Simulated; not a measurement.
Input

```yaml
crystal:
  lattice:
    - [0.0, 1.9211411165, 1.9211411165]
    - [1.9211411165, 0.0, 1.9211411165]
    - [1.9211411165, 1.9211411165, 0.0]
  atoms:
    - { symbol: Pd, position: [0.0, 0.0, 0.0] }
hamiltonian:
  xc: lda
  pseudopotentials:
    kind: paw
    paw:
      Pd: "pseudopotentials/Pd.paw"
basis:
  ecutwfc: 420
  fft_grid_basis: typed
kpoints:
  mp_grid: { grid: [14, 14, 14], shift: [0, 0, 0] }
magnetization:
  spin_polarized: false
scf:
  occupations: { method: cold, width: 0.01 }
  lower_state_search: "off"
output:
  stress: true
  write_density: true
  write_potential: true
  elf: true
  volumetric_format: npy
```

Terminal output

```
Warning: the record states the generating functional pbe (its physics header spells it `PBE`), which answers neither for hamiltonian.xc's functional nor for the lda family's — results may be inconsistent (PPs are generated against a specific XC)
Engine: dft, aarch64-unknown-linux-gnu
Pseudopotentials: kind: paw
Pseudopotential: Pd, paw, valence charge 18, recommended cutoff 420 eV (normal) 
Functional definition: SPW92
  exchange = slater_x
  correlation = pw_c
Crystal: 1 atoms, lattice volume = 14.181 Å³
Basis set: ecut = 420 eV, 283 PW (Γ)
Bands: 13, of which v1, the nominal top of the filled ones, is band 9 counted from 1 (8 counted from 0)
Symmetry: 48 space group operations
Space group: Fm-3m (ITA 225), of the structure as read, at distance tolerance 2.4e-5 Å
k-points: 104 of 2744
Non-local potential: Pd, projectors of the file, l = 0: 2, l = 1: 2, l = 2: 2, l = 3: 1
PAW form: soft (Blöchl's): semilocal exchange-correlation on the pseudo side does not see the compensation charge
PAW frozen core: Pd, regenerated for the run's functional, and the local potential with it (the file was generated under x = pbe(κ = 0.804, μ = 0.2195149727645171), c = pbe(β = 0.06672455060314922))
PAW one-centre angular grid: Pd, 590 points (default); XC on 64 Gauss nodes
Initial density: superposition of atomic densities (neutral atoms: chi_scale 0, normalization atom), corrected by the library's trained network
Initial wavefunctions: pseudopotential atomic-orbital guess
Functional: x = slater, c = lda
SCF iter   1: F=—  HF=-6844.576209 eV  |F-HF|=—  |Δ(HF+E_count)|=         —  Δρ=1.35e-2  dr2=1.98e-2  ethr=1.77e-3  ⟨swp⟩=5.9  Hψ=7734  notcnv=0
SCF iter   2: F=—  HF=-6844.571703 eV  |F-HF|=—  |Δ(HF+E_count)|=   4.51e-3  S|Δr|=    0.00e0  Δρ=3.84e-3  dr2=7.83e-4  ethr=1.10e-4  ⟨swp⟩=2.3  Hψ=2717  notcnv=0  defer=23
SCF iter   3: F=—  HF=-6844.571513 eV  |F-HF|=—  |Δ(HF+E_count)|=   1.90e-4  S|Δr|=    0.00e0  Δρ=1.14e-3  dr2=3.82e-5  ethr=4.35e-6  ⟨swp⟩=1.9  Hψ=1599  notcnv=0  defer=23
SCF iter   4: F=—  HF=-6844.571514 eV  |F-HF|=—  |Δ(HF+E_count)|=   1.23e-6  S|Δr|=    0.00e0  Δρ=1.11e-4  dr2=1.42e-6  ethr=2.12e-7  ⟨swp⟩=2.1  Hψ=2053  notcnv=0  defer=23
SCF iter   5: F=-6844.571514 eV  HF=-6844.571514 eV  |F-HF|=8.16e-8  |Δ(HF+E_count)|=   2.51e-7  S|Δr|=    0.00e0  Δρ=2.79e-5  dr2=9.58e-8  ethr=5.56e-10  ⟨swp⟩=8.3  Hψ=8992  notcnv=0
SCF 1 converged in 5 iterations: F = -6844.571514 eV  dr2 = 9.58e-8
SCF converged after 5 iterations
Stability not checked: this state was not tested for a lower state beside it, because cold or Methfessel-Paxton smearing, or corrected tetrahedra, fill the levels in a way that the test cannot read (fill_not_monotonic; see scf.lower_state_search)
Free energy (F): -6844.571514 eV
Harris-Foulkes:  -6844.571514 eV  (|F-HF|=8.16e-8)
Internal energy: -6844.571420 eV  (E = F + TS)
E sigma→0 (E₀):  -6844.571483 eV
Entropy (-TS):   -0.000094 eV (-0.094 meV/atom)
Fermi energy:    20.522512 eV
--- Per-component energies (eV) ---
  E_band       = -125.710994
  E_kinetic    = 514.251447
  E_local      = -1696.578971  (includes V_loc(G=0)·N_el)
  E_nonlocal   = 222.712637
  E_hartree    = 688.777511
  E_xc         = -168.169801
  E_vxc        = -211.971655  (∫ρ·V_xc dr)
  E_paw        = -3622.664403  (= ΣΔE_a)
  E_vpaw       = -331.696124  (= ΣTr[D̂ρ^β])
  E_aug_tail   = 0.000193  (compensation charges beyond the density's cutoff)
  E_ewald      = -2783.580767
  E_core_change = 0.680734  (= ΣΔE_core)
  E_smearing   = -0.000094  (= −TS)
  E_closure    = -0.000000  (closes the sum)
  Σ components = -6844.571514   (vs F -6844.571514, Δ=0.00e0)
--- Stress (GPa, compression-positive) ---
       -0.539204       0.000000       0.000000
        0.000000      -0.539204       0.000000
        0.000000       0.000000      -0.539204
  P = ⅓ Tr σ = -0.5392 GPa (-5.392 kbar)
--- Band table (eV; the first three rows and the last of 104) ---
  k-point 0: bands = ["-63.5918", "-29.1112", "-29.1112", "-29.1112", "12.9574", "17.4727", "17.4727", "17.4727", "19.2261", "19.2261", "37.5239", "42.3826", "42.3826"]
  k-point 1: bands = ["-63.5885", "-29.1354", "-29.1146", "-29.1146", "13.1497", "17.4025", "17.5406", "17.5406", "19.1931", "19.1931", "37.7413", "41.2921", "42.6188"]
  k-point 2: bands = ["-63.5794", "-29.2031", "-29.1241", "-29.1241", "13.6869", "17.2537", "17.6985", "17.6985", "19.1461", "19.1461", "38.1040", "39.3167", "43.2744"]
  k-point 103: bands = ["-63.5038", "-29.4586", "-29.3975", "-29.2936", "15.8154", "16.4122", "17.4295", "19.1994", "20.8509", "28.5968", "30.5318", "31.0437", "32.4855"]
```

Launched by

```sh
dft run input.yaml --threads 2 --pin off --max-ram 5120MiB --backend cpu --events-out ev --progress --plain --runs-dir out
```

On 2 threads of Arm Neoverse V2 (shared host) this took about 0.81 s of wall time and 1.4 s of CPU time, with 0.26 GiB at the peak.
